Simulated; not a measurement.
An ordered 4-atom cell of BeZnSe₂ on the zincblende lattice was relaxed with r2SCAN, strained in 2 ways (changes of length per length), its atoms relaxed again with r2SCAN, and run with HSE06 in a plane-wave code. Note: simulated data, non-magnetic, for a generated structure that need not be the stable one.

Uniaxial +2.28 % along z, other directions held. Input:
```yaml
crystal:
  lattice:
    - [3.8131242818, 0.0, 0.0]
    - [0.0, 3.8131242818, 0.0]
    - [0.0, 0.0, 5.5906138422]
  atoms:
    - { symbol: Be, position: [0.0, 0.0, 0.0] }
    - { symbol: Se, position: [0.0, 0.5, 0.2254708593] }
    - { symbol: Zn, position: [0.5, 0.5, 0.5] }
    - { symbol: Se, position: [0.5, 0.0, 0.7745291407] }
kpoints:
  mp_grid: { grid: [4, 4, 4] }
  band_path:
    path:
      - [0.0, 0.0, 0.0]
      - [0.0, 0.5, 0.0]
      - [0.5, 0.5, 0.0]
      - [0.0, 0.0, 0.5]
      - [0.0, 0.5, 0.5]
      - [0.5, 0.5, 0.5]
    npoints: 1
hamiltonian:
  xc: hse06
scf:
  occupations: { method: fixed }
  n_extra_bands: 5
output:
  forces: true
  stress: true
  eigenvalues: true
  write_density: true
  write_potential: true
  elf: true
  volumetric_format: npy
```

Main results, then levels in eV from the Fermi energy at the points of the path (names of the unstrained zone, bands numbered from 0):
```
Crystal: 4 atoms, lattice volume = 81.287 Å³
Basis set: ecut = 420 eV, 1579 PW (Γ)
Symmetry: 8 space group operations
Space group: P-4m2 (ITA 115)
k-points: 18 of 64 (time reversal used)
Free energy (F): -14356.232111 eV
Fermi energy:    6.113006 eV
--- Forces (eV/Å), atoms counted from 1 ---
  atom   1  Be      0.00000      0.00000      0.00000
  atom   2  Se      0.00000      0.00000    -0.17194
  atom   3  Zn      0.00000      0.00000      0.00000
  atom   4  Se      0.00000      0.00000      0.17194
--- Stress (GPa, compression-positive) ---
       -0.539781       0.000000       0.000000
        0.000000      -0.539781       0.000000
        0.000000       0.000000      -2.109341
  P = ⅓ Tr σ = -1.0630 GPa (-10.630 kbar)
```
```tsv
point	band_18	band_19	band_20	band_21	band_22	band_23	band_24	band_25
Γ	-2.618	-2.618	-0.343	0.000	0.000	3.354	3.700	4.939
X	-4.626	-3.389	-2.900	-1.547	-0.640	5.386	6.162	7.159
M	-5.183	-2.959	-2.601	-2.601	-2.391	3.558	3.558	3.872
Z	-2.970	-2.019	-2.019	-1.010	-1.010	4.276	5.319	5.770
R	-5.699	-1.527	-1.256	-1.142	-0.561	3.757	4.419	6.470
A	-4.638	-3.687	-3.411	-3.088	-3.088	6.442	6.442	6.902
```

HSE06 gives a direct gap of 3.35 eV at Γ. With the atoms held, the mean pressure is -1.1 GPa (compression positive). (The program warns that its thresholds are loose for a hybrid's stress.)

**Question.** Uniaxial +2.42 % along x, other directions held gives these blocks instead:
```yaml
crystal:
  lattice:
    - [3.9054018894, 0.0, 0.0]
    - [0.0, 3.8131242818, 0.0]
    - [0.0, 0.0, 5.4659892865]
  atoms:
    - { symbol: Be, position: [0.0, 0.0, -0.0007978461] }
    - { symbol: Se, position: [0.0, 0.5, 0.2267628533] }
    - { symbol: Zn, position: [0.5, 0.5, 0.4978764639] }
    - { symbol: Se, position: [0.5, 0.0, 0.7761585289] }
output:
  forces: true
  stress: true
  eigenvalues: true
```
What comes out?

**Answer.**
```
Crystal: 4 atoms, lattice volume = 81.398 Å³
Basis set: ecut = 420 eV, 1587 PW (Γ)
Symmetry: 4 space group operations
Space group: Pmm2 (ITA 25)
k-points: 27 of 64 (time reversal used)
Free energy (F): -14356.230856 eV
Fermi energy:    6.126248 eV
--- Forces (eV/Å), atoms counted from 1 ---
  atom   1  Be      0.00000      0.00000      0.00207
  atom   2  Se      0.00000      0.00000    -0.16097
  atom   3  Zn      0.00000      0.00000    -0.00555
  atom   4  Se      0.00000      0.00000      0.16446
--- Stress (GPa, compression-positive) ---
       -2.454347       0.000000       0.000000
        0.000000      -0.038633       0.000000
        0.000000       0.000000      -0.842446
  P = ⅓ Tr σ = -1.1118 GPa (-11.118 kbar)
```
```tsv
point	band_18	band_19	band_20	band_21	band_22	band_23	band_24	band_25
Γ	-2.913	-2.677	-0.287	-0.159	0.000	3.312	3.542	4.712
X	-4.598	-3.290	-2.796	-1.761	-0.913	5.057	5.854	7.099
M	-5.265	-2.875	-2.624	-2.557	-2.313	3.559	3.624	3.961
Z	-2.862	-2.248	-2.077	-1.273	-1.003	4.168	5.136	5.696
R	-5.729	-1.736	-1.187	-1.066	-0.819	3.727	4.249	6.614
A	-4.721	-3.712	-3.391	-3.158	-3.116	6.594	6.625	7.084
```
The HSE06 gap is direct at Γ: 3.31 eV. The mean pressure at these positions is -1.1 GPa, compression counted positive. The stress of a hybrid is loosely converged here.

Spin-orbit coupling is left out.

The meshes of the hybrids are coarse, so their gaps aren't converged to the digits shown.

Time and hardware: of two timed runs behind this (HSE06 single point; inputs of 4 atoms), the shorter needed 85 s of wall time and the longer 1.8 min, on 4 threads of Arm Neoverse N1. Launch command: `dft run input.yaml --threads 4 --pin off --max-ram 3686MiB --backend cpu --events-out ev --progress --plain --runs-dir out`. The hosts were shared, and the program was a development build.
